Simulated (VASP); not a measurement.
SnO2, a slab with vacuum:

```xyz
3
Lattice="3.1889 0.0000 0.0000 -1.5945 2.7617 0.0000 0.0000 0.0000 28.5337" Properties=species:S:1:pos:R:3 pbc="T T T"
Sn    0.0000    0.0000    9.0000
O     0.0000    1.8411    9.9912
O     1.5945    0.9206    8.0088
```

The cell was built by a generator and needn't be a form met in nature.

Base run:

| Item | Value |
| --- | --- |
| Program | VASP 6.6.1 |
| Functional | PBE |
| Potentials or basis | VASP PAW PBE potentials, release 64 (Sn_d, O) |
| Cutoff | 520 eV |
| k mesh | 9 × 9 × 1 |
| Occupations | gaussian, width 0.01 eV |
| Spin | no spin polarisation |

Its results: band gap on the k mesh 2.86 eV, indirect (least direct gap 3.50 eV); largest force 0.594 eV/Å.

Q: The run is repeated on the same cell with these changes: functional from PBE to r2SCAN. What comes out?

A: Band gap on the k mesh 3.45 eV, indirect (least direct gap 4.08 eV); largest force 0.089 eV/Å.

r2SCAN gives the wider gap, since meta-GGAs in the generalised Kohn-Sham scheme recover part of the derivative discontinuity.

Caveats: spin-orbit coupling is left out, which moves the levels of the heavy elements; the PAW data sets were made with another functional, which shifts forces and pressure a little (some runs).

A k mesh can miss the band edges.

Wall time of the runs with 3 atoms in the input: PBE single point, 60 s; r2SCAN single point, 4 min. They ran on one MPI rank of Intel Xeon Platinum 8375C (Ice Lake). Launch command: `mpirun -np 1 vasp_std > vasp.out`. This isn't a like-for-like benchmark. The hosts were shared, so the times are rough.
